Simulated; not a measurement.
Free-standing sheet of EuF₂, relaxed with PBE+U+D3(BJ):

```
CELL_PARAMETERS angstrom
3.68968 0.00000 0.00000
-1.84484 3.19536 0.00000
0.00000 0.00000 32.00000
ATOMIC_POSITIONS crystal
Eu 0.00000 0.00000 0.50000
F 0.33333 0.66667 0.53910
F 0.33333 0.66667 0.46090
```

All runs: unnamed code, plane waves and PAW. First level: PBE+U+D3(BJ), scalar-relativistic. Cutoff 420 eV; k points 9×9×1 on the computed 3-atom cell (Γ-centred); Gaussian smearing, width 0.02 eV; U_eff Eu 6.00 eV on the f shells (Löwdin-orthogonalised atomic orbitals); collinear spin with starting moments 7.4 0.0 0.0 μB. No periodic images along c.

```yaml
Band_gap_on_the_sampled_k_points: 3.07 eV
Least_direct_gap: 3.07 eV (the gap is direct)
Ionisation_potential_from_the_Kohn-Sham_band_edge: 6.24 eV
Electron_affinity_from_the_Kohn-Sham_band_edge: 3.17 eV
Moment: 7.00 μB per cell
```

(1) What does PBE+U+D3(BJ) with spin-orbit coupling give at the same atoms (9×9×1 mesh, 420 eV, moments along c)?

The easy axis wasn't searched, and levels with spin-orbit coupling depend on the moments' direction.

The sheet is a generated trial structure of the 1H type, which may not exist.

Results:

(1) Band gap on the sampled k points 2.84 eV; least direct gap 2.84 eV (nearly direct); ionisation potential from the Kohn-Sham band edge 6.01 eV; electron affinity from the Kohn-Sham band edge 3.17 eV.

Spin-orbit coupling narrows the gap by 0.23 eV: against the vacuum the valence top moves by +0.24 eV and the conduction bottom by +0.01 eV.

Wall time of the runs with 3 atoms in the input: PBE+U+D3(BJ) single point, 57 s; PBE+U+D3(BJ) single point with spin-orbit coupling, 3.5 min. They ran on 4 threads of Arm Neoverse V1. Launch command: `dft run input.yaml --threads 4 --pin off --max-ram 10240MiB --backend cpu --events-out ev --progress --plain --runs-dir out`. Each time covers all that its run computed. The hosts were shared, and the program was a development build.
